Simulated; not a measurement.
The elements of this relaxed trial crystal are hidden behind letters.

```
lattice vectors (Å)
   5.2923    0.0000    0.0000
  -2.6461    4.5832    0.0000
   0.0000    0.0000    6.2804
fractional positions
X 0.3473 0.0000 0.2500
X 0.0000 0.3473 0.2500
X 0.6527 0.6527 0.2500
X 0.6527 0.0000 0.7500
X 0.0000 0.6527 0.7500
X 0.3473 0.3473 0.7500
Z 0.0000 0.0000 0.0000
Z 0.0000 0.0000 0.5000
```

Theory: DFT PBE, scalar-relativistic, plane waves, PAW. The final run on the 8-atom cell used 420 eV, a Γ-centred 6×6×6 mesh, 0.10 eV smearing and no spin polarisation.

* Space group: P6_3/mcm (No. 193)
* Conventional cell: a = 5.292 Å, c = 6.280 Å
* Volume per atom: 19.04 Å³
* Density: 7.70 g/cm³
* Energy over the elements: −0.39 eV/atom
* Gap on the 6×6×6 mesh of the 8-atom cell: 0 eV (a metal)

Energies are uncorrected and count from the elements' standard states at the same level.

Problem. X is a d-block element of period 5 and Z is a p-block element of period 2. Which elements are they?

Solution. X = Cd, Z = O, so the formula is Cd3O. Density times volume gives a mean mass of 7.70 × 19.04/1.6605 = 88.3 u per atom, and this set has 88.3 u. Among the elements that the hints allow, noble gases aside, only these give it. Around Cd lie 2 O at 2.42 Å, 4 Cd at 2.99 Å, 2 Cd at 3.18 Å and 6 Cd at 3.53–3.64 Å; around O lie 6 Cd at 2.42 Å.

A later test with randomly moved atoms came back to the same energy, though modes that don't fit the test's cell weren't probed.

Wall-clock times with 8 atoms in the input, where recorded: PBE single point (2 runs), 46 to 47 s each; PBE cell relaxation (2 runs), 41 to 85 s each. They ran on one thread of AMD EPYC 7R43 (Zen 3). Launch command: `dft run input.yaml --threads 1 --pin off --max-ram 2560MiB --backend cpu --events-out ev --progress --plain --runs-dir out`. Each time covers all that its run computed. The hosts were shared, and the program was a development build.
